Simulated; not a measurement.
Method: DFT PBE, scalar-relativistic, plane waves, PAW. Several structures of Sn4AsSe were relaxed, and the powder pattern of one of them was computed from 10° to 70° in 2θ (λ = 1.5406 Å; lines under 1 % are left out).

Cu Kα1 powder pattern (kinematic, no thermal factors).
2θ (°) (relative intensity): 25.28 (10), 32.29 (5), 33.77 (29), 34.22 (100), 34.48 (27), 47.41 (3), 47.76 (5), 47.96 (3), 49.03 (20), 49.30 (6), 55.47 (1), 56.44 (1), 59.94 (3), 60.69 (19), 61.09 (6), 61.55 (6), 61.61 (18), 63.88 (4), 67.58 (1)

Problem. Which structure gives it?
A.

Space group P-3m1 (No. 164). a = 4.055 Å, b = 4.055 Å, c = 11.508 Å, α = 90.00°, β = 90.00°, γ = 120.00°
```json
{"atom": "Sn", "site": "2d", "symmetry": "3m.", "x": "0.6667", "y": "0.3333", "z": "0.3392"}
{"atom": "Sn", "site": "2d", "symmetry": "3m.", "x": "0.6667", "y": "0.3333", "z": "0.8533"}
{"atom": "As", "site": "1a", "symmetry": "-3m.", "x": "0.0000", "y": "0.0000", "z": "0.0000"}
{"atom": "Se", "site": "1b", "symmetry": "-3m.", "x": "0.0000", "y": "0.0000", "z": "0.5000"}
```

B.

Space group P4/mmm (No. 123). a = 6.508 Å, b = 6.508 Å, c = 4.139 Å, α = 90.00°, β = 90.00°, γ = 90.00°
```csv
atom,site,symmetry,x,y,z
Sn,4j,m.2m,0.7461,0.7461,0.0000
As,1d,4/mmm,0.5000,0.5000,0.5000
Se,1b,4/mmm,0.0000,0.0000,0.5000
```

C.

Space group Cmmm (No. 65). a = 5.198 Å, b = 11.081 Å, c = 5.305 Å, α = 90.00°, β = 90.00°, γ = 90.00°
| atom | site | symmetry | x | y | z |
| --- | --- | --- | --- | --- | --- |
| Sn | 4i | m2m | 0.5000 | 0.8545 | 0.0000 |
| Sn | 4j | m2m | 0.0000 | 0.8521 | 0.5000 |
| As | 2a | mmm | 0.0000 | 0.0000 | 0.0000 |
| Se | 2c | mmm | 0.5000 | 0.0000 | 0.5000 |

D.

Space group Pm (No. 6). a = 4.525 Å, b = 4.188 Å, c = 8.904 Å, α = 90.00°, β = 90.10°, γ = 90.00°
```tsv
atom	site	symmetry	x	y	z
Sn	1b	m	0.5436	0.5000	0.3446
Sn	1a	m	0.0797	0.0000	0.6639
Sn	1b	m	0.4701	0.5000	0.9828
Sn	1a	m	0.9645	0.0000	0.0046
As	1b	m	0.4779	0.5000	0.6552
Se	1a	m	0.9642	0.0000	0.3489
```

Solution. C. Its strongest line, at 2θ = 34.22°, has d = λ/(2 sin θ) = 2.618 Å and is the (1 3 1) reflection of the conventional Cmmm cell with a = 5.198 Å, b = 11.081 Å, c = 5.305 Å. The others have their strongest lines at 29.8° (A); 35.1° (B); 29.0° (D).

The cells needn't be stable.
